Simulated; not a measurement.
Method: DFT PBE, scalar-relativistic, plane waves, PAW. All cells share a 420 eV cutoff and Γ-centred k meshes spaced at most about 0.3 Å⁻¹ (about 0.25 or finer for metals, 2π included). No spin polarisation.

All energies are static (0 K, no zero-point motion).

Compare these two cells of SbP2, each relaxed at this level.

A.

```
CELL_PARAMETERS angstrom
3.32967 -3.34738 0.00000
3.32967 3.34738 0.00000
-1.48658 0.00000 6.50835
ATOMIC_POSITIONS crystal
Sb 0.00000 0.50000 0.00000
Sb 0.50000 0.00000 0.50000
P 0.17235 0.47987 0.41499
P 0.52013 0.82765 0.08501
P 0.82765 0.52013 0.58501
P 0.47987 0.17235 0.91499
```

B.

```
CELL_PARAMETERS angstrom
5.42221 0.00000 0.00000
-2.47183 4.86298 0.00000
-0.07831 -0.26587 5.97462
ATOMIC_POSITIONS crystal
Sb 0.01956 0.01668 0.00231
Sb 0.49048 0.47091 0.49260
P 0.67895 0.96921 0.67771
P 0.22990 0.73796 0.76052
P 0.23965 0.76747 0.38225
P 0.84146 0.53776 0.18461
```

Problem. Which is lower in energy, and by how much?

Solution. B is lower, by 16 meV/atom. A has space group C2/c (No. 15), 24.2 Å³/atom and no gap on its mesh; B has space group P1 (No. 1), 26.3 Å³/atom and a gap of 0.18 eV. Counting P atoms around Sb (those within 1.25 times the shortest such distance or 1.15 times the sum of covalent radii; a plus sign parts nearer from farther groups), A has Sb 6 and B has Sb 3+1. A holds P–P pairs (shortest 2.12 Å); B holds P–P units of three or more atoms (shortest 2.24 Å). Even the lower one lies +0.21 eV/atom against the reference forms of the elements (uncorrected), so neither is stable at this level. In A, Sb has 6 P at 2.78–2.83 Å; around P lie 1 P at 2.12 Å and 3 Sb at 2.78–2.83 Å. In B, Sb on its first site has 3 P at 2.59–2.68 Å and 1 P at 3.17 Å; Sb on its second site has 3 P at 2.58–2.64 Å and 1 P at 2.91 Å; P on its first site is surrounded by 1 P at 2.25 Å, 2 Sb at 2.59–2.63 Å and 1 P at 2.72 Å; 3 more sites not described. Origin: A, invented; B, invented, then shaken at random and relaxed again.

For metals, differences of a few meV/atom aren't resolved. Weakly bound directions are ill-defined at this level, which has no dispersion term (P1), and this can change margins and order among such cells. These runs have no spin–orbit coupling, which can matter for Sb. Kohn–Sham gaps at this level usually fall short of measured ones. The missing spin–orbit coupling can work the other way here. Cells relaxed within their symmetry can be saddle points.
